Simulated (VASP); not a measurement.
Wanted: the native input for a VASP 6.6.1 run.

```yaml
Task: single point
Functional: PBE
Potentials_or_basis: VASP PAW PBE potentials, release 64 (Al, P)
Cutoff: 520 eV
k_mesh: 8 × 8 × 8
Occupations: fermi-dirac, width 0.02 eV
Spin: no spin polarisation
Dipole_correction: no
Further_INCAR_settings: ALGO = Normal; EDIFF = 1e-06; NBANDS = 11
```

The structure of AlP lies in POSCAR:

```
AlP
1.0
    0.0000000000      2.5351854106      2.5351854106
    2.5351854106      0.0000000000      2.5351854106
    2.5351854106      2.5351854106      0.0000000000
Al P
1 1
Direct
    0.0000000000      0.0000000000      0.0000000000
    0.5000000000      0.5000000000      0.5000000000
```

The cell was built by a generator and needn't be a form met in nature.

One way to write it, as run:

INCAR

```
ALGO = Normal ; EDIFF = 1E-6
ENCUT = 520 ; GGA = PE
ISIF = 2 ; ISMEAR = -1
LASPH = True ; LCHARG = True
LELF = True ; LREAL = False
LVHAR = True ; LWAVE = False
NBANDS = 11 ; NELM = 80
PREC = Accurate ; SIGMA = 0.02
```

KPOINTS

```
k-points
0
Gamma
  8 8 8
```

Potentials or basis: VASP PAW PBE potentials, release 64 (Al, P).

The run is started by

```console
$ cat potpaw_PBE.64/Al/POTCAR potpaw_PBE.64/P/POTCAR > POTCAR
$ mpirun -np 1 vasp_std > vasp.out
```

It gave:

| Quantity | Value |
| --- | --- |
| Pressure | -0.1 GPa |
| Band gap on the k mesh | none (metal or under the smearing width) |

Run time: 4.7 s on 1 thread of Intel(R) Xeon(R) 6975P-C (Granite Rapids), on a shared host, peak memory 0.15 GiB.
